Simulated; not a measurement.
Crystal: PdS2.

```xyz
3
Lattice="3.5141 0.0000 0.0000 -1.7570 3.0433 0.0000 0.0000 0.0000 5.6689" Properties=species:S:1:pos:R:3 pbc="T T T"
Pd    0.0000    0.0000    0.0000
S     0.0000    2.0288    1.4286
S     1.7570    1.0144    4.2403
```

The cell comes from a database or a generator and needn't be the stable form of this composition.

Base run:

- Program: an electronic-structure code
- Functional: r2SCAN
- Potentials or basis: built-in PAW
- Cutoff: 500 eV (not typed: the program's choice for these potentials)
- k mesh: 6 × 6 × 4
- Occupations: gaussian, width 0.05 eV
- Spin: collinear spin, ferromagnetic start
- Starting moments: [0.5, 0.0, 0.0] μB

Its results: band gap on the k mesh 0.36 eV, indirect (least direct gap 1.06 eV); pressure -8.5 GPa; net moment 0.00 μB per cell; largest force 1.622 eV/Å.

Q: The run is repeated on the same cell with these changes: functional from r2SCAN to LDA; cutoff from 500 eV (not typed: the program's choice for these potentials) to 420 eV (not typed: the program's choice for these potentials); hubbard terms from none to Pd d U = 5 eV; hubbard projectors from none to ortho-atomic (the default). What comes out?

A: Band gap on the k mesh none (metal or under the smearing width); pressure -12.6 GPa; net moment 0.00 μB per cell; largest force 1.646 eV/Å.

Several settings changed at once, so the effect can't be laid on one alone.

Caveats: the magnetic or orbital state may not be the lowest; the PAW data sets come from PBE, with cores solved anew for the run's functional, which leaves a small shift of forces and pressure; forces of over 1 eV/Å show positions far from the minimum, so gaps and moduli don't describe the material at rest; the starting moments weren't kept.

A k mesh can miss the band edges.

Wall times with 3 atoms in the input: LDA+U single point, 1.7 s; r2SCAN single point, 5.1 s. They ran on 2 threads of Intel Xeon 6975P-C (Granite Rapids). Launch command: `dft run input.yaml --threads 2 --pin off --max-ram 5632MiB --backend cpu --events-out ev --progress --plain --runs-dir out`. This isn't a like-for-like benchmark. The hosts were shared with other jobs. The program was a development build.
